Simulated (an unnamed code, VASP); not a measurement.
## One calculation of Hf3H8, two programs

INCAR

```
PREC     = Accurate       # precision mode
ENCUT    = 600            # plane-wave cutoff, eV
EDIFF    = 1E-7           # SCF threshold, eV
ISMEAR   = 0              # smearing method
SIGMA    = 0.1            # smearing width, eV
LREAL    = False          # projectors in reciprocal space
LASPH    = True           # aspherical terms in the spheres
NELM     = 60             # most SCF steps
ALGO     = Normal         # electronic algorithm
ISIF     = 3              # what is computed and relaxed
LWAVE    = False          # write WAVECAR
LCHARG   = False          # write CHGCAR
GGA      = PE             # functional
IBRION   = 2              # ionic algorithm
NSW      = 90             # ionic steps
EDIFFG   = -0.04          # ionic threshold
```

KPOINTS

```
Automatic mesh
0
Gamma
  4 4 4
```

Contents of POSCAR:

```
Hf3H8
1.0
    4.0713032200      0.0000000000      0.0000000000
    0.0000000000      4.0713032200      0.0000000000
    0.0000000000      0.0000000000      4.0713032200
Hf H
3 8
Direct
    0.5000000000      0.0000000000      0.0000000000
    0.0000000000      0.5000000000      0.0000000000
    0.0000000000      0.0000000000      0.5000000000
    0.5826107600      0.5826107600      0.5826107600
    0.4173892400      0.4173892400      0.5826107600
    0.4173892400      0.5826107600      0.4173892400
    0.5826107600      0.4173892400      0.4173892400
    0.5826107600      0.5826107600      0.4173892400
    0.4173892400      0.4173892400      0.4173892400
    0.5826107600      0.4173892400      0.5826107600
    0.4173892400      0.5826107600      0.5826107600
```

Input for the unnamed code:

```yaml
crystal:
  lattice:
    - [4.07130322, 0.0, 0.0]
    - [0.0, 4.07130322, 0.0]
    - [0.0, 0.0, 4.07130322]
  atoms:
    - { symbol: Hf, position: [0.5, 0.0, 0.0] }
    - { symbol: Hf, position: [0.0, 0.5, 0.0] }
    - { symbol: Hf, position: [0.0, 0.0, 0.5] }
    - { symbol: H, position: [0.58261076, 0.58261076, 0.58261076] }
    - { symbol: H, position: [0.41738924, 0.41738924, 0.58261076] }
    - { symbol: H, position: [0.41738924, 0.58261076, 0.41738924] }
    - { symbol: H, position: [0.58261076, 0.41738924, 0.41738924] }
    - { symbol: H, position: [0.58261076, 0.58261076, 0.41738924] }
    - { symbol: H, position: [0.41738924, 0.41738924, 0.41738924] }
    - { symbol: H, position: [0.58261076, 0.41738924, 0.58261076] }
    - { symbol: H, position: [0.41738924, 0.58261076, 0.58261076] }
basis:
  ecutwfc: 420
kpoints:
  mp_grid: { grid: [4, 4, 4] }
hamiltonian:
  xc: pbe
scf:
  occupations: { method: gaussian, width: 0.1 }
  lower_state_search: "off"
output:
  forces: true
  stress: true
  eigenvalues: true
relax:
  adjacent_minimum: "off"
  f_tol: 0.04
  max_steps: 70
  cell: { stress_tol: 0.4 }
```

Alike in both runs: task relaxation of cell and atoms; functional PBE; k mesh 4 × 4 × 4; occupations gaussian, width 0.1 eV; no spin polarisation.

|  | VASP | unnamed code |
| --- | --- | --- |
| version | VASP 6.6.1 | unnamed code |
| potentials or method | VASP PAW PBE potentials, release 64 (Hf_pv, H) | scalar-relativistic, plane waves, PAW |
| plane-wave cutoff (eV) | 600 | 420 |
| valence electrons in the cell | 38 | 86 |

VASP gave:

| Item | Value |
| --- | --- |
| gap on the k mesh at the Fermi level, each at its own relaxed structure (eV) | none |
| relaxed volume (Å³/atom) | 9.06 |
| relaxed cell length with the largest relative difference (Å) | 4.636 |
| energy change over the relaxation (meV/atom) | -3752 |

**Question.** Which values does the unnamed code return?

**Answer.** gap on the k mesh at the Fermi level, each at its own relaxed structure (eV): none; relaxed volume (Å³/atom): 9.13; relaxed cell length with the largest relative difference (Å): 4.648; energy change over the relaxation (meV/atom): -3747.

A gap of «none» marks a metal or a gap that the smearing closes. The two sets of potentials don't hold the same shells in valence.

Caveats: the k mesh is coarse (spacing up to 0.39 Å⁻¹), so the values aren't converged; the volume moved by over 15 % (VASP). Spin-orbit coupling is left out, which matters for the levels of Hf.

Time and hardware:

|  | unnamed code | VASP |
| --- | --- | --- |
| wall time | 46 s | not given |
| run on | 1 thread | 1 core |
| processor | Arm Neoverse V2 | Intel Xeon 6975P-C (Granite Rapids) |
| launch command | `dft run input.yaml --threads 1 --pin off --max-ram 2048MiB --backend cpu --events-out ev --progress --plain --runs-dir out` | `mpirun -np 1 vasp_std > vasp.out` |

Each run was timed once on a shared host, so it is rough. The unnamed code's time covers its whole relaxation, of 13 steps. The unnamed code was a development build.
